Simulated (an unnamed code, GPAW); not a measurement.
BiClO: GLLB-SC, run from Python

These are simulated results from GPAW 26.7.0, not measurements. The cell was built from a prototype and was relaxed with r2SCAN+rVV10 in plane waves (unnamed code). It may be hypothetical. All runs are without spin polarisation.

It is tetragonal, P4/nmm (No. 129); a = 3.887 Å, c = 7.375 Å in the conventional setting, 18.57 Å³ an atom. Around O lie 4 Bi at 2.31 Å and 4 Cl at 3.24 Å; around Bi lie 4 O at 2.31 Å and 4 Cl at 3.05 Å; around Cl lie 4 Bi at 3.05 Å and 4 O at 3.24 Å.

GLLB-SC is a model potential. Its fundamental gap is the Kohn-Sham gap plus a derivative discontinuity, which the script evaluates at the band edges among the listed k points. Its total energy isn't variational and serves nothing here.

Input script:

```python
import json
from ase import Atoms
from gpaw import GPAW, PW, FermiDirac

atoms = Atoms(['O', 'O', 'Bi', 'Bi', 'Cl', 'Cl'],
              cell=[[3.886746, -0.0, -0.0], [-0.0, 3.886746, -0.0], [-0.0, -0.0, 7.375141]],
              scaled_positions=[[0.5, 0.5, 0.0], [0.0, 0.0, 0.0], [0.5, 0.0, 0.829982], [-0.0, 0.5, 0.170018], [0.5, -0.0, 0.350834], [-0.0, 0.5, 0.649166]],
              pbc=True)
calc = GPAW(mode=PW(400), xc='GLLBSC', kpts={'size': (4, 4, 2), 'gamma': True},
            occupations=FermiDirac(0.02), maxiter=100, legacy_gpaw=True, txt='gpaw.txt')
atoms.calc = calc
res = {'energy': atoms.get_potential_energy(force_consistent=True)}
res['electrons'] = calc.get_number_of_electrons()
res['k'] = calc.get_ibz_k_points().tolist()
res['levels'] = [calc.get_eigenvalues(kpt=i).tolist() for i in range(len(res['k']))]
points = [[0.0, 0.0, 0.0], [0.0, 0.5, 0.0], [0.5, 0.5, 0.0], [0.0, 0.0, 0.5], [0.0, 0.5, 0.5], [0.5, 0.5, 0.5], [0.0, 0.411458, -0.5]]
bands = calc.fixed_density(kpts=points, symmetry='off', nbands=round(res['electrons']) // 2 + 6, convergence={'bands': -2}, txt='bands.txt')
res['points'] = [bands.get_eigenvalues(kpt=i).tolist() for i in range(len(points))]
homo, lumo = bands.get_homo_lumo()
potential = calc.hamiltonian.xc.response.calculate_discontinuity_potential(homo, lumo)
res['discontinuity'] = bands.hamiltonian.xc.response.calculate_discontinuity(potential)
json.dump(res, open('results.json', 'w'))
print('free energy (eV):', round(res['energy'], 5))
```

Command: `python run.py`.

The log gpaw.txt, trimmed of paths, versions and times, then the last line on the terminal. An iter line gives the energy in eV and the logarithms of the changes of orbitals (plane waves alone) and density (c: converged):

```
___ ___ ___ _ _ _
 |   |   |_  | | | |

 | | | | | . | | | |

 |__ |  _|___|_____|  26.7.0
 |___|_|

Input parameters:
  kpts: {gamma: True,
         size: (4, 4, 2)}
  maxiter: 100
  mode: {ecut: 400.0,
         name: pw}
  occupations: {fixmagmom: False,
                name: fermi-dirac,
                width: 0.02}
  xc: GLLBSC

System changes: positions, numbers, cell, pbc, initial_charges, initial_magmoms

Initialize ...

species:
  O:
    name:    Oxygen
    Z:       8.0
    valence: 6
    core:    2
    charge:  0.0  # [|e|]
    compensation charges:
      type: gauss
      rc: 0.21  # [Å]
      lmax: 2
    cutoffs:
      filter: 1.17  # [Å]
      core: 0.83  # [Å]
    projectors
    | kind |    occ | energy [eV] | rcut [Å] |

    |------|--------|-------------|----------|

    |   2s |  2.000 |     -28.986 |    0.688 |

    |   2p |  4.000 |     -13.358 |    0.598 |

    |    s |        |      -1.774 |    0.688 |

    |    p |        |      13.853 |    0.598 |

    |    d |        |       0.000 |    0.619 |

    Using partial waves for O as LCAO basis

  Bi:
    name:    Bismuth
    Z:       83.0
    valence: 15
    core:    68
    charge:  0.0  # [|e|]
    compensation charges:
      type: gauss
      rc: 0.38  # [Å]
      lmax: 2
    cutoffs:
      filter: 2.23  # [Å]
      core: 2.33  # [Å]
    projectors
    | kind |    occ | energy [eV] | rcut [Å] |

    |------|--------|-------------|----------|

    |   6s |  2.000 |     -15.926 |    1.286 |

    |   6p |  3.000 |      -6.531 |    1.275 |

    |   5d | 10.000 |     -28.645 |    1.349 |

    |    s |        |      11.285 |    1.286 |

    |    p |        |      20.681 |    1.275 |

    |    d |        |      -1.433 |    1.349 |

    Using partial waves for Bi as LCAO basis

  Cl:
    name:    Chlorine
    Z:       17.0
    valence: 7
    core:    10
    charge:  0.0  # [|e|]
    compensation charges:
      type: gauss
      rc: 0.25  # [Å]
      lmax: 2
    cutoffs:
      filter: 1.40  # [Å]
      core: 1.49  # [Å]
    projectors
    | kind |    occ | energy [eV] | rcut [Å] |

    |------|--------|-------------|----------|

    |   3s |  2.000 |     -24.525 |    0.794 |

    |   3p |  5.000 |     -12.463 |    0.794 |

    |    s |        |       2.686 |    0.794 |

    |    p |        |      14.748 |    0.794 |

    |    d |        |       0.000 |    0.794 |

    Using partial waves for Cl as LCAO basis

Reference energy: -1198535.126742  # eV

Spin-paired calculation

Convergence criteria:
 Maximum [total energy] change in last 3 cyles: 0.0005 eV / valence electron
 Maximum integral of absolute [dens]ity change: 0.0001 electrons / valence electron
 Maximum integral of absolute [eigenst]ate change: 4e-08 eV^2 / valence electron
 Maximum number of scf [iter]ations: 100
 (Square brackets indicate name in SCF output, whereas a 'c' in
 the SCF output indicates the quantity has converged.)

Symmetries present (total): 8

  ( 1  0  0)  ( 1  0  0)  ( 0  1  0)  ( 0  1  0)  ( 0 -1  0)  ( 0 -1  0)
  ( 0  1  0)  ( 0 -1  0)  ( 1  0  0)  (-1  0  0)  ( 1  0  0)  (-1  0  0)
  ( 0  0  1)  ( 0  0  1)  ( 0  0 -1)  ( 0  0 -1)  ( 0  0 -1)  ( 0  0 -1)

  (-1  0  0)  (-1  0  0)
[... 3 lines left out ...]
32 k-points: 4 x 4 x 2 Monkhorst-Pack grid + [1/8,1/8,1/4]
12 k-points in the irreducible part of the Brillouin zone
       k-points in crystal coordinates                weights
   0:     0.00000000    0.00000000    0.00000000          1/32
   1:     0.00000000    0.00000000    0.50000000          1/32
   2:     0.25000000    0.00000000    0.00000000          4/32
   3:     0.25000000    0.00000000    0.50000000          4/32
   4:     0.25000000    0.25000000    0.00000000          4/32
   5:     0.25000000    0.25000000    0.50000000          4/32
   6:     0.50000000    0.00000000    0.00000000          2/32
   7:     0.50000000    0.00000000    0.50000000          2/32
   8:     0.50000000    0.25000000    0.00000000          4/32
   9:     0.50000000    0.25000000    0.50000000          4/32
          ...
  11:     0.50000000    0.50000000    0.50000000          1/32

Wave functions: Plane wave expansion
  Cutoff energy: 400.000 eV
  Number of coefficients (min, max): 1992, 2047
  Pulay-stress correction: 0.000000 eV/Ang^3 (de/decut=0.000000)
  Using FFTW library
  ScaLapack parameters: grid=1x1, blocksize=None
  Wavefunction extrapolation:
    Improved wavefunction reuse through dual PAW basis

Occupation numbers: Fermi-Dirac:
  width: 0.0200  # eV

Eigensolver
   Davidson(niter=2)

Densities:
  Coarse grid: 18*18*35 grid
  Fine grid: 36*36*70 grid
  Total Charge: 0.000000

Density mixing:
  Method: separate
  Backend: msr1
  Linear mixing parameter: 0.05
  old densities: 10
  Width of damping distribution: 1.1
  Damping of long wavelength oscillations: 20

Hamiltonian:
  XC and Coulomb potentials evaluated on a 36*36*70 grid
  Using the GLLBSC Exchange-Correlation functional
  External potential:
    NoExternalPotential

XC parameters: GLLBSC functional being used consists of
  -----------------------------------------------------------------------
  | Weight | Module     | Description                                   |

  -----------------------------------------------------------------------
  |  1.000 | SCREENING  | GGA_X_PBE_SOL with 2 nearest neighbor stencil |

  |  1.000 | RESPONSE   | eps=0.0500 eV                                 |

  |  1.000 | XC         | GGA_C_PBE_SOL with 2 nearest neighbor stencil |

  -----------------------------------------------------------------------

Total number of cores used: 1

Number of atoms: 6
Number of atomic orbitals: 34
Number of bands in calculation: 34
Number of valence electrons: 56
Bands to converge: occupied

... initialized

Initializing position-dependent things.

Density initialized from atomic densities
Creating initial wave functions:
  34 bands from LCAO basis set

   .---------.
  /|         |

 * |         |

 | |         |

 |Cl  Bi     |

 | |         |

 | |         |

 | |         |

 |Bi  Cl     |

 | .---------.
 |/    O    /
 O---------*
Positions:
   0 O      1.943373    1.943373    0.000000    ( 0.0000,  0.0000,  0.0000)
   1 O      0.000000    0.000000    0.000000    ( 0.0000,  0.0000,  0.0000)
   2 Bi     1.943373    0.000000    6.121234    ( 0.0000,  0.0000,  0.0000)
   3 Bi     0.000000    1.943373    1.253907    ( 0.0000,  0.0000,  0.0000)
   4 Cl     1.943373    0.000000    2.587450    ( 0.0000,  0.0000,  0.0000)
   5 Cl     0.000000    1.943373    4.787691    ( 0.0000,  0.0000,  0.0000)

Unit cell:
           periodic     x           y           z      points  spacing
  1. axis:    yes    3.886746   -0.000000   -0.000000    18     0.2159
  2. axis:    yes   -0.000000    3.886746   -0.000000    18     0.2159
  3. axis:    yes   -0.000000   -0.000000    7.375141    35     0.2107

  Lengths:   3.886746   3.886746   7.375141
  Angles:   90.000000  90.000000  90.000000

Effective grid spacing dv^(1/3) = 0.2142

iter:   1   -38.822023
iter:   2   -36.272448   -1.27  -0.99
iter:   3   -30.126677   -1.17  -1.02
iter:   4   -28.949753   -1.72  -1.39
iter:   5   -29.032506   -2.06  -1.53
iter:   6   -28.072975   -2.49  -1.82
iter:   7   -28.095686   -3.46  -2.60
iter:   8   -28.132592   -3.83  -2.52
iter:   9   -28.120429   -4.05  -2.70
iter:  10   -28.156970   -4.60  -3.02
iter:  11   -28.149313   -5.18  -3.40
iter:  12   -28.149208c  -5.32  -3.66
iter:  13   -28.150156c  -5.74  -3.63
iter:  14   -28.150273c  -6.48  -4.30c
iter:  15   -28.149925c  -6.74  -4.23c
iter:  16   -28.149567c  -7.53c -4.55c

Converged after 16 iterations.

Energy contributions relative to reference atoms: (reference = -1198535.126742)

Kinetic:       +128.324317
Potential:     -113.523877
External:        +0.000000
XC:             -40.080191
Entropy (-ST):   -0.000000
Local:           -2.869816
SIC:             +0.000000
--------------------------
Free energy:    -28.149567
Extrapolated:   -28.149567

GLLBSC response reference energy: 3.11695 eV (from HOMO)

Showing only first 2 kpts
 Kpt  Band  Eigenvalues  Occupancy
  0    26      2.13037    2.00000
  0    27      2.49539    2.00000
  0    28      6.92599    0.00000
  0    29      7.67777    0.00000

  1    26      2.61256    2.00000
  1    27      2.76486    2.00000
  1    28      6.41069    0.00000
  1    29      7.06126    0.00000

Fermi level: 3.95858

Gap: 3.294 eV
Transition (v -> c):
  (s=0, k=6, n=27, [0.50, 0.00, 0.00]) -> (s=0, k=1, n=28, [0.00, 0.00, 0.50])
Direct/indirect transitions are different
Direct gap: 3.646 eV
Transition at: (s=0, k=1, n=27, [0.00, 0.00, 0.50])

free energy (eV): -28.14957
```

The gap in the log is over the mesh alone; results.json adds the listed points. GLLB-SC gives a gap of 4.43 eV (3.197 eV Kohn-Sham over the listed points plus 1.237 eV discontinuity). On the same cell, plane-wave PBE (unnamed code, 6×6×4 k points and the special points) gives a gap of 2.61 eV and r2SCAN a gap of 3.02 eV; on shared hosts these took about 7.6 and 19 core-seconds on the 6-atom cell. Spin-orbit coupling, left out in all these runs, can cut or reorder the gap by tenths of an eV, up to about 1 eV with Pb or Bi.

Spin-orbit coupling is left out; in compounds of Pb, Bi, Tl or Hg it can lower a gap by up to about 1 eV, split its edges or invert the bands.
